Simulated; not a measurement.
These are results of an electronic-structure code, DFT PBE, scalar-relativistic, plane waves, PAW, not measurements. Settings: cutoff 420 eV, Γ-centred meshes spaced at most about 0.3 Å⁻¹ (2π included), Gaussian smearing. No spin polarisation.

All energies are static (0 K, no zero-point motion).

Two forms of Rb2PbS2 were relaxed alike.

A.

```
Rb Pb S
1.0
     2.34286    1.35265   10.20392
    -2.34286    1.35265   10.20392
     0.00000   -2.70531   10.20392
Rb Pb S
2 1 2
Direct
  0.23211 0.23211 0.23211
  0.76789 0.76789 0.76789
  0.00000 0.00000 0.00000
  0.38538 0.38538 0.38538
  0.61462 0.61462 0.61462
```

B.

```
Rb Pb S
1.0
     4.28388    0.00000    0.00000
    -0.01355    5.41286    0.00000
    -2.10953   -2.52861    8.11082
Rb Pb S
2 1 2
Direct
  0.18066 0.72790 0.75977
  0.99476 0.04449 0.38857
  0.81085 0.33048 0.02373
  0.65151 0.23153 0.70315
  0.36223 0.66560 0.12478
```

Question: Which form is favoured at zero pressure, and by what margin per atom?

Answer: B is lower, by 163 meV/atom. A has space group R-3m (No. 166), 38.8 Å³/atom and a gap of 0.80 eV on its mesh; B has space group P1 (No. 1), 37.6 Å³/atom and a gap of 1.60 eV. Counting S atoms around Pb and Rb (those within 1.25 times the shortest such distance or 1.15 times the sum of covalent radii; the shortest distance is added where it is long for a bond; a slash parts the counts of unlike sites), A has Rb 3, Pb 6 from 3.1 Å and B has Rb 4/5, Pb 3. The denser one is the lower, and pressure would at first widen the difference. In A, around Rb lie 3 S at 3.10 Å; around Pb lie 6 S at 3.14 Å; S is surrounded by 3 Rb at 3.10 Å and 3 Pb at 3.14 Å. In B, Rb on its first site has 3 S at 3.22–3.36 Å, 2 S at 3.60–3.62 Å, 4 Pb at 3.98–4.14 Å and 4 Rb at 4.01–4.28 Å; around Pb lie 3 S at 2.61–2.77 Å and 6 Rb at 3.85–4.17 Å; around S on its first site lie 1 Pb at 2.61 Å, 4 Rb at 3.33–3.36 Å and 2 Rb at 3.60–3.62 Å; 2 more sites not described. Origin: A, invented; B, invented, then shaken at random and relaxed again.

Spin–orbit coupling, which can matter for Pb, is left out. Kohn–Sham gaps at this level usually fall short of measured ones. The missing spin–orbit coupling can work the other way here. Cells relaxed within their symmetry can be saddle points.
